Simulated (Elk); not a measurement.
# Lu (bcc type) with the speed of light scaled

```xyz
1
Lattice="-1.9392 1.9392 1.9392 1.9392 -1.9392 1.9392 1.9392 1.9392 -1.9392" Properties=species:S:1:pos:R:3 pbc="T T T"
Lu    0.0000    0.0000    0.0000
```

The cell is a prototype at a set volume, not relaxed; it needn't be the stable phase.

Computed with Elk 11.2.3 (with local patches); functional PBE, scalar-relativistic. Settings: a Γ-centred 14×14×14 k mesh, Fermi–Dirac smearing of 0.082 eV, R·Kmax = 7.5, lmax = 8, sphere radii Lu 2.60 bohr, no spin polarisation. Methods: all-electron APW+lo with Dirac cores.

Spin–orbit coupling is left out of the bands (the Dirac cores keep it), which matters for the heavy atoms. Elk's basis wasn't converged run by run.

The speed of light is multiplied by the factor in the first column at a fixed cell: 100 is the non-relativistic limit, and factors under 1 make relativity stronger than in nature. Core levels are depths below the Fermi level (valence top where gapped); d and s states are counted within 12 eV under the Fermi level.

| c/c0 | N(EF), interpolated DOS (states/eV/atom) | Lu 4s (eV) | Lu 4p splitting (eV) | centre of filled d (eV) | filled s in the sphere (e) | sphere electrons − Z, Lu |
| --- | --- | --- | --- | --- | --- | --- |
| 0.85 | 2.26 | 517.4 | 82.42 | ? | 0.33 | -2.189 |
| 0.9 | 2.28 | 502.2 | 70.83 | -1.07 | 0.30 | -2.185 |
| 1 | 2.30 | 480.3 | 54.24 | -1.03 | ? | -2.177 |
| 5 | ? | 408.3 | 1.77 | -0.88 | 0.20 | -2.134 |
| 100 | 2.43 | 405.8 | 0.00 | -0.87 | 0.20 | -2.131 |

Problem. Fill in "filled s in the sphere (e)" for the row "1".

Solution. 0.28.

Problem. Fill in "centre of filled d (eV)" for the row "0.85".

Solution. -1.10.

Problem. What belongs in the row "5", column "N(EF), interpolated DOS (states/eV/atom)"?

Solution. 2.42.

Time and hardware: 5 timed runs behind this took 25 to 27 s of wall time each (median 26 s), on one thread of Arm Neoverse V1. Launch command: `OMP_NUM_THREADS=1 elk`. The hosts were shared with other jobs, which can slow a run.
